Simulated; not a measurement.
## Sb started on an Al site in zincblende AlN, 64 atoms, charge 0

All numbers come from an electronic-structure code (PAW, plane waves, no spin–orbit coupling) at the single k point (¼, ¼, ¼) without its symmetry partners. The atoms were relaxed with PBEsol in a fixed cell; other functionals are single points on those atoms unless said otherwise. The valence top and gap of the host come from its small cell on a dense mesh, with the band extrema sought between the mesh points, lined up by the mean potential, PBEsol gap 3.19 eV, HSE06 gap 4.55 eV.

Relaxed structure:

```yaml
crystal:
  lattice:
    - [8.75544, 0.00000, 0.00000]
    - [0.00000, 8.75544, 0.00000]
    - [0.00000, 0.00000, 8.75544]
  atoms:
    - { symbol: Al, position: [0.00019, 0.00062, 0.00013] }
    - { symbol: Al, position: [0.99860, 0.99906, 0.50088] }
    - { symbol: Al, position: [0.99868, 0.50147, 0.99853] }
    - { symbol: Al, position: [0.00049, 0.50121, 0.50064] }
    - { symbol: Al, position: [0.50104, 0.99913, 0.99852] }
    - { symbol: Al, position: [0.50076, 0.00091, 0.50065] }
    - { symbol: Al, position: [0.50077, 0.50122, 0.00037] }
    - { symbol: Al, position: [0.25007, 0.25050, 0.00007] }
    - { symbol: Al, position: [0.24879, 0.24923, 0.50021] }
    - { symbol: Al, position: [0.24929, 0.75259, 0.00043] }
    - { symbol: Al, position: [0.24452, 0.76096, 0.50172] }
    - { symbol: Al, position: [0.75216, 0.24973, 0.00043] }
    - { symbol: Al, position: [0.76048, 0.24498, 0.50173] }
    - { symbol: Al, position: [0.75025, 0.75068, 0.99866] }
    - { symbol: Al, position: [0.74936, 0.74981, 0.49648] }
    - { symbol: Al, position: [0.25013, 0.00045, 0.25001] }
    - { symbol: Al, position: [0.24925, 0.00101, 0.75208] }
    - { symbol: Al, position: [0.24903, 0.50082, 0.24883] }
    - { symbol: Al, position: [0.24446, 0.50220, 0.76050] }
    - { symbol: Al, position: [0.75215, 0.00104, 0.24916] }
    - { symbol: Al, position: [0.75025, 0.99918, 0.75014] }
    - { symbol: Al, position: [0.76055, 0.50230, 0.24436] }
    - { symbol: Al, position: [0.74937, 0.49713, 0.74923] }
    - { symbol: Al, position: [0.00001, 0.25058, 0.25003] }
    - { symbol: Al, position: [0.00058, 0.24970, 0.75208] }
    - { symbol: Al, position: [0.00060, 0.75259, 0.24916] }
    - { symbol: Al, position: [0.99872, 0.75068, 0.75013] }
    - { symbol: Al, position: [0.50035, 0.24945, 0.24881] }
    - { symbol: Al, position: [0.50178, 0.24491, 0.76050] }
    - { symbol: Al, position: [0.50184, 0.76102, 0.24433] }
    - { symbol: Al, position: [0.49669, 0.74984, 0.74923] }
    - { symbol: Sb, position: [0.47690, 0.47740, 0.47689] }
    - { symbol: N, position: [0.12538, 0.12584, 0.12536] }
    - { symbol: N, position: [0.12322, 0.12368, 0.62603] }
    - { symbol: N, position: [0.12330, 0.62661, 0.12314] }
    - { symbol: N, position: [0.12706, 0.62667, 0.62615] }
    - { symbol: N, position: [0.62616, 0.12376, 0.12315] }
    - { symbol: N, position: [0.62623, 0.12748, 0.62618] }
    - { symbol: N, position: [0.62624, 0.62668, 0.12698] }
    - { symbol: N, position: [0.61929, 0.61972, 0.61904] }
    - { symbol: N, position: [0.37617, 0.37662, 0.12303] }
    - { symbol: N, position: [0.36130, 0.36173, 0.65543] }
    - { symbol: N, position: [0.37445, 0.87957, 0.12096] }
    - { symbol: N, position: [0.37508, 0.87806, 0.62696] }
    - { symbol: N, position: [0.87910, 0.37491, 0.12100] }
    - { symbol: N, position: [0.87761, 0.37553, 0.62696] }
    - { symbol: N, position: [0.87489, 0.87533, 0.12344] }
    - { symbol: N, position: [0.87259, 0.87301, 0.62492] }
    - { symbol: N, position: [0.37618, 0.12367, 0.37605] }
    - { symbol: N, position: [0.37440, 0.12163, 0.87902] }
    - { symbol: N, position: [0.36139, 0.65623, 0.36110] }
    - { symbol: N, position: [0.37513, 0.62745, 0.87743] }
    - { symbol: N, position: [0.87906, 0.12162, 0.37434] }
    - { symbol: N, position: [0.87490, 0.12400, 0.87479] }
    - { symbol: N, position: [0.87760, 0.62748, 0.37497] }
    - { symbol: N, position: [0.87260, 0.62549, 0.87252] }
    - { symbol: N, position: [0.12322, 0.37663, 0.37605] }
    - { symbol: N, position: [0.12120, 0.37484, 0.87902] }
    - { symbol: N, position: [0.12114, 0.87953, 0.37435] }
    - { symbol: N, position: [0.12352, 0.87534, 0.87478] }
    - { symbol: N, position: [0.65566, 0.36189, 0.36120] }
    - { symbol: N, position: [0.62701, 0.37557, 0.87743] }
    - { symbol: N, position: [0.62704, 0.87807, 0.37496] }
    - { symbol: N, position: [0.62506, 0.87302, 0.87251] }
```

Chemical potentials μ are those of reference phases of the elements at zero temperature by the same functional (the usual solids, diamond for C, grey Sn, and the molecules H2, N2, O2, F2, Cl2, Br2 and S8).

```csv
functional,E(defect) − E(host) − Σ nμ + q·E_VBM (eV),monopole (eV),alignment (eV),formation energy at E_F = VBM (eV),moment (μB),"wall time, shared host"
PBEsol,6.55,0.00,0.00,6.55,0 (no spin),30 s on NVIDIA H100 (relaxation)
```

Problem. Estimate the formation energy and moment that HSE06 gives on these atoms.

Solution. 7.23 eV at E_F = VBM, moment 0 (no spin).

HSE06 one-electron levels near the gap (the ten most localised at most), from the host's valence top:

```
level (eV)  spin  filling  atoms sharing it  element of the atom with most weight
     -0.24  both     2.00              33.0                                spread
     -0.22  both     2.00              34.4                                spread
     -0.22  both     2.00              34.5                                spread
     -0.07  both     2.00              39.0                                spread
     -0.07  both     2.00              39.1                                spread
      2.94  both     2.00               8.3                                    Sb
```

All elements are taken at their own reference at once; growth conditions shift these energies, within the limits that competing phases set.

One k point and a cell of this size can leave errors of several tenths of an eV in such numbers.
